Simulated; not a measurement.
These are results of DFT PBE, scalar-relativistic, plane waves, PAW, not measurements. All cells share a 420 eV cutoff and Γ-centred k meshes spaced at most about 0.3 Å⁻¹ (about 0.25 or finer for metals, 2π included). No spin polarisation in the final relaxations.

These are static total energies at zero pressure.

Two forms of BaSb₃F were relaxed alike.

1. Space group Pm-3m (No. 221), cubic, a = 5.158 Å. Ba is surrounded by 12 Sb at 3.65 Å; Sb has 2 F at 2.58 Å, 4 Ba at 3.65 Å and 8 Sb at 3.65 Å; F is surrounded by 6 Sb at 2.58 Å.

2. Space group Pm-3m (No. 221), cubic, a = 6.364 Å. Ba is surrounded by 6 Sb at 3.18 Å; Sb has 2 Ba at 3.18 Å, 4 F at 4.50 Å and 8 Sb at 4.50 Å; around F lie 12 Sb at 4.50 Å (long against covalent radii, as for large ions).

**Question.** Which arrangement of the elements on these sites is preferred, and by what margin?

**Answer.** Cell 1 is lower, by 1.48 eV/atom. The two share one framework of sites and differ in which element sits where. Cell 1 has the antiperovskite type, space group Pm-3m (No. 221), 27.4 Å³/atom and no gap on its mesh; cell 2 has space group Pm-3m (No. 221), 51.6 Å³/atom and no gap. The shortest distance is 2.58 Å (Sb–F) in cell 1 and 3.18 Å (Ba–Sb) in cell 2. The denser one is the lower, and pressure would at first widen the difference. Both come from invented guesses. A third cell relaxed alike, in I4mm, lies 235 meV/atom below the lower of the two.

These runs have no spin–orbit coupling, which can matter for Sb. A magnetic state wasn't ruled out in cells without spin, among them Pm-3m at 51.6 Å³/atom. Cells relaxed within their symmetry can be saddle points.

Run times: 3 of the runs behind this (PBE cell relaxation; inputs of 5 atoms) took 38 s to 16 min of wall time each, on one thread of Intel Xeon Platinum 8175M (Skylake/Cascade Lake). Launch command: `dft run input.yaml --threads 1 --pin off --max-ram 2560MiB --backend cpu --events-out ev --progress --plain --runs-dir out`. The hosts were shared, and the program was a development build.
